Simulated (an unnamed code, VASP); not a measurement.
# TaAs in VASP and in the unnamed code

```xyz
2
Lattice="0.0000 2.5745 2.5745 2.5745 0.0000 2.5745 2.5745 2.5745 0.0000" Properties=species:S:1:pos:R:3 pbc="T T T"
Ta    0.0000    0.0000    0.0000
As    2.5745    2.5745    2.5745
```

The cell was built by a generator and needn't be a form met in nature.

Alike in both runs: task single point; functional PBE; k mesh 6 × 6 × 6; occupations fermi-dirac, width 0.0716 eV; no spin polarisation.

|  | VASP | unnamed code |
| --- | --- | --- |
| version | VASP 6.6.1 | unnamed code |
| potentials or method | VASP PAW PBE potentials, release 64 (Ta_pv, As) | PAW plane waves |
| plane-wave cutoff (eV) | 520 | 420 |
| valence electrons in the cell | 16 | 28 |

|  | VASP | unnamed code | unnamed code less VASP |
| --- | --- | --- | --- |
| gap on the k mesh at the Fermi level (eV) | none | none | - |
| pressure (GPa) | 13.5 | 12.9 | -0.63 |

A gap of «none» marks a metal or a gap that the smearing closes. The two sets of potentials don't hold the same shells in valence.

Spin-orbit coupling is left out, which matters for the levels of Ta.

Run times:

- unnamed code: 0.65 s of wall time on 1 thread of an Intel Xeon 6975P-C (Granite Rapids), started by `dft run input.yaml --threads 1 --pin off --max-ram 2560MiB --backend cpu --events-out ev --progress --plain --runs-dir out`.

Each run was timed once on a shared host, so it is rough. A time includes anything else that the run computed. The unnamed code was a development build. These times show the scale of the cost.
